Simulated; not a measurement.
HfH2: rattling a relaxed structure

It was reached by relaxing an invented guess, and it needn't be the stable form of this composition.

Theory: DFT PBE, scalar-relativistic, plane waves, PAW. Settings: cutoff 420 eV, Γ-centred mesh 14×14×14 on the computed 3-atom cell, Gaussian smearing of 0.10 eV; no spin polarisation.

The cell below (3 atoms, space group I4/mmm (No. 139)) is relaxed within its symmetry.

```cif
data_structure
_symmetry_space_group_name_H-M 'P 1'
_symmetry_Int_Tables_number 1
_cell_length_a 3.2753
_cell_length_b 3.2753
_cell_length_c 3.2753
_cell_angle_alpha 115.531
_cell_angle_beta 115.531
_cell_angle_gamma 97.933
_cell_volume 26.25
loop_
_atom_site_label
_atom_site_type_symbol
_atom_site_fract_x
_atom_site_fract_y
_atom_site_fract_z
_atom_site_occupancy
Hf1 Hf 0.00000 0.00000 0.00000 1
H1 H 0.75000 0.25000 0.50000 1
H2 H 0.25000 0.75000 0.50000 1
```

For the test a repeat of it with 6 atoms (edges 3.28, 3.28, 5.54 Å) was strained at random (σ = 1.5 % a component), the atoms were moved at random (σ = 0.05 Å), and all was relaxed again on a coarse 8×8×4 mesh (in the run’s order of axes) with 0.20 eV smearing, with no symmetry imposed.

These runs have no spin–orbit coupling, which can matter for Hf.

Problem. What happens?

Solution. It returns, within 1 meV/atom of the unmoved cell on that mesh and with the same symmetry when read at 0.1 Å (C2/m at 0.01 Å, so small strains and shifts remain). So it is stable against the distortions that fit this cell and that this random move excites. Modes that don't fit the cell aren't tested.

Wall time of the runs, where recorded: PBE single point (6 atoms), 6.7 s; PBE cell relaxation (2 runs, 3 to 6 atoms), 38 s to 3.5 min each. They ran on one thread of Intel Xeon Platinum 8259CL (Skylake/Cascade Lake). Launch command: `dft run input.yaml --threads 1 --pin off --max-ram 2560MiB --backend cpu --events-out ev --progress --plain --runs-dir out`. The times give a sense of scale, and aren't a controlled comparison. The hosts were shared, so the times are rough. The program was a development build.
